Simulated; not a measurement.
System: Cs$_{2}$PdC$_{2}$ (parent space group No. 164, strained and rattled), 5 atoms in the cell.

Computed with PBE, plane waves, PAW datasets (generated soft set 1).

Cutoff 420 eV; k-mesh 2×2×2 Γ-centred; Fermi–Dirac smearing of 0.15 eV; no spin polarisation; no spin–orbit coupling.

```xyz
5
Lattice="0.0556 0.0487 5.0193 5.5800 0.0155 0.0600 -2.7765 4.8688 0.0155" Properties=species:S:1:pos:R:3:forces:R:3 pbc="T T T" pressure_GPa=6.41
Cs    2.7730    2.4239    0.5873    0.2096    0.0416   -0.0837
Cs    0.0977    0.8964    2.7398   -0.0418   -0.0350    0.0485
Pd    0.2111    4.1247    4.0990    0.0520    0.0176    3.0361
C     0.1107    4.1896    2.3126   -0.2252   -0.3283   -6.9692
C     0.0350    3.9854    1.0310    0.0054    0.3041    3.9683
```

Forces are in eV/Å.

* Largest force: 6.981 eV/Å on C4
* Smearing term TS: 8.0 meV/atom
* Valence electrons: 44
* Irreducible k-points: 8

The stress includes the program's correction for the finite plane-wave basis.

The k-mesh is coarse, so these values belong to this mesh and can lie far from the converged ones.
